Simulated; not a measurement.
**Relaxation of LaP in the PbO-type structure, step by step**

The computed numbers are results of PBE, scalar-relativistic (no spin polarisation) in a plane-wave PAW code at 420 eV, Γ-centred 8×8×6 mesh, 0.05 eV Gaussian smearing. The datasets are the program's generated set soft_2.

This is a trial structure; measured cells of the compound in the Crystallography Open Database are in space group Fm-3m (rock salt).

```yaml
crystal:
  lattice:
    - [4.8302213225, 0.0, 0.0]
    - [0.0, 4.8302213225, 0.0]
    - [0.0, 0.0, 6.086480928]
  atoms:
    - { symbol: La, position: [0.5, 0.0, 0.2368] }
    - { symbol: La, position: [0.0, 0.5, 0.7632] }
    - { symbol: P, position: [0.0, 0.0, 0.0] }
    - { symbol: P, position: [0.5, 0.5, 0.0] }
basis:
  ecutwfc: 420
  ecutrho_ratio: 4
kpoints:
  mp_grid: { grid: [8, 8, 6] }
hamiltonian:
  xc: pbe
scf:
  occupations: { method: gaussian, width: 0.05 }
output:
  forces: true
  stress: true
  eigenvalues: true
relax:
  f_tol: 0.01
  max_steps: 60
  cell: { stress_tol: 0.04 }
```

Launched as:
```sh
dft run input.yaml --threads 2 --pin off --max-ram 2662MiB --backend cpu --events-out ev --progress --plain --runs-dir out
```

Positions (Å) and forces (eV/Å) at the first step:

```xyz
4
Lattice="4.830 0.000 0.000 0.000 4.830 0.000 0.000 0.000 6.086" Properties=species:S:1:pos:R:3:forces:R:3 pbc="T T T"
La    2.415    0.000    1.441    0.000    0.000   -0.814
La    0.000    2.415    4.645    0.000    0.000    0.814
P     0.000    0.000    0.000    0.000    0.000    0.000
P     2.415    2.415    0.000    0.000    0.000    0.000
```

Question: Where does the relaxation end?

Answer: After 15 further evaluations the energy is 605.2 meV/atom lower and the largest force component 0.000 eV/Å; space group P4/nmm.
```xyz
4
Lattice="5.217 0.000 0.000 0.000 5.217 0.000 0.000 0.000 3.715" Properties=species:S:1:pos:R:3 pbc="T T T"
La    2.609    0.000    1.306
La    0.000    2.609    2.409
P     0.000    0.000    0.000
P     2.609    2.609    0.000
```

The course:

| step | E − E(end) (meV/atom) | largest force component (eV/Å) | P (GPa) | a (Å) | b (Å) | c (Å) | accepted |
| --- | --- | --- | --- | --- | --- | --- | --- |
| 1 | 605.22 | 0.814 | 0.75 | 4.830 | 4.830 | 6.086 | yes |
| 2 | 456.76 | 0.098 | 2.19 | 5.014 | 5.014 | 5.868 | yes |
| 3 | 352.36 | 0.027 | 0.37 | 5.227 | 5.227 | 5.570 | yes |
| 4 | 303.24 | 0.101 | -0.52 | 5.328 | 5.328 | 5.273 | yes |
| 5 | 261.62 | 0.260 | -1.03 | 5.383 | 5.383 | 4.969 | yes |
| 6 | 215.53 | 0.434 | -1.17 | 5.394 | 5.394 | 4.671 | yes |
| 7 | 166.47 | 0.622 | -1.16 | 5.400 | 5.400 | 4.374 | yes |
| 8 | 106.26 | 0.741 | -0.87 | 5.376 | 5.376 | 4.076 | yes |
| 9 | 55.43 | 0.556 | -1.26 | 5.343 | 5.343 | 3.925 | yes |
| 10 | 18.53 | 0.437 | -0.06 | 5.276 | 5.276 | 3.781 | yes |
| 11 | 6.66 | 0.037 | -1.94 | 5.268 | 5.268 | 3.797 | yes |
| 12 | 0.70 | 0.020 | 0.52 | 5.198 | 5.198 | 3.714 | yes |
| 13 | 0.37 | 0.000 | 0.02 | 5.215 | 5.215 | 3.714 | yes |
| 14 | 0.01 | 0.000 | 0.06 | 5.215 | 5.215 | 3.714 | yes |
| 15 | 0.00 | 0.000 | 0.00 | 5.217 | 5.217 | 3.715 | yes |
| 16 | 0.00 | 0.000 | 0.00 | 5.217 | 5.217 | 3.715 | yes |

Late in the path the plane-wave basis is renewed for the changed cell, which shifts energy and pressure at the same geometry (Pulay error), so rows before the renewal hold an offset.

Step 15 in full:

```xyz
4
Lattice="5.217 0.000 0.000 0.000 5.217 0.000 0.000 0.000 3.715" Properties=species:S:1:pos:R:3:forces:R:3 pbc="T T T"
La    2.609    0.000    1.306    0.000    0.000    0.000
La    0.000    2.609    2.409    0.000    0.000    0.000
P     0.000    0.000    0.000    0.000    0.000    0.000
P     2.609    2.609    0.000    0.000    0.000    0.000
```

It ran for 120 s on 2 threads of Arm Neoverse V2, with other jobs on the host, peak memory 0.52 GiB.

No spin–orbit coupling, a notable omission for heavy elements.
